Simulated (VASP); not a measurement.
The system is CuPt.

```
Cu Pt
1.0
     2.77261    0.00000    0.00000
     0.00000    2.77261    0.00000
     0.00000    0.00000    7.19640
Cu Pt
2 2
Direct
  0.00000 0.50000 0.38971
  0.50000 0.00000 0.61029
  0.00000 0.50000 0.85756
  0.50000 0.00000 0.14244
```

The cell was built by a generator and needn't be a form met in nature.

- Program: VASP 6.6.1
- Task: relaxation of cell and atoms
- Functional: PBEsol
- Potentials or basis: VASP PAW PBE potentials, release 64 (Cu, Pt)
- Cutoff: 600 eV
- k mesh: 7 × 7 × 3
- Occupations: fermi-dirac, width 0.05 eV
- Spin: no spin polarisation

At the start: pressure -9.1 GPa; volume 13.83 Å³/atom.

Task: Where does the relaxation end?

Result: Over 19 steps the energy falls by 19.3 meV/atom and the volume is 13.24 Å³/atom (-4.3 %); space group P4/nmm (No. 129, to 0.05 Å).

Step by step:
```csv
step,energy change (eV),largest force (eV/Å),pressure (GPa),volume (Å³)
1,0.0000,0.0400,-9.14,55.32
2,0.1446,0.3976,20.69,49.24
3,-0.0731,0.1050,-0.11,52.94
4,-0.0731,0.1082,0.17,52.90
5,-0.0757,0.0434,0.18,52.88
6,-0.0767,0.0313,0.18,52.87
7,-0.0769,0.0272,-0.26,52.98
8,-0.0769,0.0276,-0.32,52.97
9,-0.0769,0.0283,-0.17,52.96
10,-0.0770,0.0143,-0.04,52.94
11,-0.0771,0.0023,0.09,52.92
12,-0.0771,0.0024,0.17,52.91
13,-0.0771,0.0091,-0.11,52.98
14,-0.0771,0.0054,0.04,52.94
15,-0.0771,0.0063,-0.05,52.95
16,-0.0771,0.0057,-0.05,52.95
17,-0.0771,0.0057,0.02,52.95
18,-0.0771,0.0057,0.06,52.95
19,-0.0771,0.0026,0.02,52.96
```

Final structure:
```cif
data_structure
_symmetry_space_group_name_H-M 'P 1'
_symmetry_Int_Tables_number 1
_cell_length_a 2.7134
_cell_length_b 2.7134
_cell_length_c 7.1934
_cell_angle_alpha 90.000
_cell_angle_beta 90.000
_cell_angle_gamma 90.000
_cell_volume 52.96
loop_
_atom_site_label
_atom_site_type_symbol
_atom_site_fract_x
_atom_site_fract_y
_atom_site_fract_z
_atom_site_occupancy
Cu1 Cu 0.00000 0.50000 0.39034 1
Cu2 Cu 0.50000 0.00000 0.60966 1
Pt1 Pt 0.00000 0.50000 0.85749 1
Pt2 Pt 0.50000 0.00000 0.14251 1
```

Caveat: the PAW data sets were made with another functional, which shifts forces and pressure a little.

Time and hardware: the PBEsol cell relaxation behind this (4 atoms in its input) took 4.9 min on one MPI rank of AMD EPYC 9R45 (Zen 5). The command was `mpirun -np 1 vasp_std > vasp.out`. The host was shared with other jobs, which can slow a run.
